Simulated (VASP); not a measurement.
# Settings for InSe: relaxation of the atoms

InSe, P1 (no. 1), 8 atoms in the cell. PBE, relaxation of the atoms; PAW potentials In_d, Se (PBE set). VASP 6.6.1.

Wanted: energy within 1 meV/atom; two shortest distances of each atom within 0.01 Å.

POSCAR:
```
InSe
1.0
    4.0500000000      0.0000000000      0.0000000000
   -2.0250000000      3.5074028853      0.0000000000
    0.0000000000      0.0000000000     16.9300000000
In Se
4 4
Direct
    0.6818030000      0.3415380000      0.8433660000
    0.3210920000      0.6765250000      0.3438400000
    0.6643300000      0.3367870000      0.6575050000
    0.3397550000      0.6592030000      0.1582510000
    0.6535690000      0.3220900000      0.3950410000
    0.3450800000      0.6594260000      0.8958170000
    0.6518600000      0.3202280000      0.1010470000
    0.3425090000      0.6842030000      0.6051330000
```

The series start from Force threshold EDIFFG (eV/Å): -0.02; Electronic threshold EDIFF (eV): 1e-6; Relaxation method: conjugate gradient, POTIM 0.5; Mixing and least electronic steps: default. Each series keeps the choices made before it, and each single choice may use up half of a tolerance.

## Force threshold EDIFFG (eV/Å)

| Force threshold EDIFFG (eV/Å) | Energy less reference (meV/atom) | Two shortest distances of each atom, largest deviation (Å) |
|---|---|---|
| -0.1 | 0.5 | 0.010 |
| -0.05 | 0.3 | 0.003 |
| -0.03 | 0.3 | 0.003 |
| -0.02 | 0.2 | 0.000 |
| -0.01 | 0.0 | 0.000 |
| -0.005 | 0.0 | 0.000 |
| -0.002 (reference) | 0.0 | 0.000 |

Chosen: -0.05, the loosest value from which every tighter one stays within half of the tolerance.

The chosen run and the next tighter one took the same steps, so the threshold itself isn't tested here.

## Electronic threshold EDIFF (eV)

| Electronic threshold EDIFF (eV) | Energy less reference (meV/atom) | Two shortest distances of each atom, largest deviation (Å) | SCF iterations | Time (s) |
|---|---|---|---|---|
| 0.001 | 0.0 | 0.001 | 49 | 22 |
| 0.0001 | 0.0 | 0.001 | 60 | 25 |
| 1e-5 | 0.0 | 0.001 | 66 | 25 |
| 1e-6 | 0.0 | 0.000 | 78 | 28 |
| 1e-7 (reference) | 0.0 | 0.000 | 93 | 33 |

Chosen: 0.001.

## Relaxation method

| Relaxation method | Energy less reference (meV/atom) | Two shortest distances of each atom, largest deviation (Å) | SCF iterations |
|---|---|---|---|
| conjugate gradient, POTIM 0.5 | 0.0 | 0.000 | 49 |
| conjugate gradient, POTIM 0.2 | 0.0 | 0.001 | 68 |
| conjugate gradient, POTIM 1.0 | 0.0 | 0.001 | 56 |
| quasi-Newton, POTIM 0.5 | 0.0 | 0.001 | 39 |
| quasi-Newton, POTIM 0.3, 10 steps kept | 0.1 | 0.001 | 49 |
| quasi-Newton, POTIM 0.5, at least 5 electronic steps | -0.1 | 0.001 | 66 |
| damped dynamics, POTIM 0.2, SMASS 0.4 | -0.1 | 0.004 | 64 |
| damped dynamics, POTIM 0.4, SMASS 0.8 | -0.1 | 0.001 | 63 |
| velocity quench, POTIM 0.1 | 0.0 | 0.002 | 47 |

Chosen: quasi-Newton, POTIM 0.5; it ran faster than the first row here, though the host's load varied.

## Mixing and least electronic steps

| Mixing and least electronic steps | Energy less reference (meV/atom) | Two shortest distances of each atom, largest deviation (Å) | SCF iterations |
|---|---|---|---|
| default | 0.0 | 0.000 | 39 |
| MAXMIX 40 | 0.0 | 0.002 | 34 |
| NELMIN 4 | -0.1 | 0.001 | 53 |
| NELMIN 4, MAXMIX 40 | 0.0 | 0.003 | 35 |
| ALGO Fast | 0.1 | 0.004 | 55 |

Chosen: MAXMIX 40.

## All choices together

| Input | Energy less reference (meV/atom) | Two shortest distances of each atom, largest deviation (Å) |
|---|---|---|
| program defaults (naive) | 0.2 | 0.001 |
| chosen settings | 0.3 | 0.002 |
| reference settings throughout | 0.0 | 0.000 |

The tolerance is met.

## The input

INCAR:
```
SYSTEM = InSe
PREC     = Normal         ! precision mode
ENCUT    = 300            ! plane-wave cutoff, eV
EDIFF    = 0.001          ! SCF threshold, eV
ISMEAR   = 0              ! smearing method
SIGMA    = 0.05           ! smearing width, eV
LREAL    = .False.        ! projectors in reciprocal space
LASPH    = .True.         ! aspherical terms in the spheres
NELM     = 100            ! most SCF steps
ALGO     = Normal         ! electronic algorithm
LWAVE    = .False.        ! write WAVECAR
LCHARG   = .False.        ! write CHGCAR
IBRION   = 1              ! ionic algorithm
NSW      = 150            ! ionic steps
ISIF     = 2              ! what is computed and relaxed
EDIFFG   = -0.05          ! ionic threshold
POTIM    = 0.5            ! step
KPAR     = 8            
MAXMIX   = 40            
```

KPOINTS:
```
k-points
0
Gamma
  5 5 1
```

Commands:
```
cat potpaw_PBE.64/In_d/POTCAR potpaw_PBE.64/Se/POTCAR > POTCAR
mpirun -np 8 vasp_std > vasp.out
```

The naive input happens to agree within the tolerance here, in 22 s.

Limits: the start was distorted on purpose (atoms moved at random), so the space group given is the start's and not the crystal's.

The chosen input took VASP 6.6.1 18 s on 8 cores (Intel Xeon 6975P-C (Granite Rapids)), a shared host.

## An input that fails: ionic step far too long

VASP's message: internal error in: us.F  at line: 1398 internal ERROR SETYLM_AUG: 8 -34 12 12 7 1 -35 If you are not a developer, you should not encounter this problem. Please submit a bug report.

Changes against the starting input:
```
- NELM = 100
- IBRION = 2
- NSW = 150
- POTIM = 0.5
+ NELM = 60
+ IBRION = 3
+ NSW = 30
+ POTIM = 5.0
+ SMASS = 0.4
```
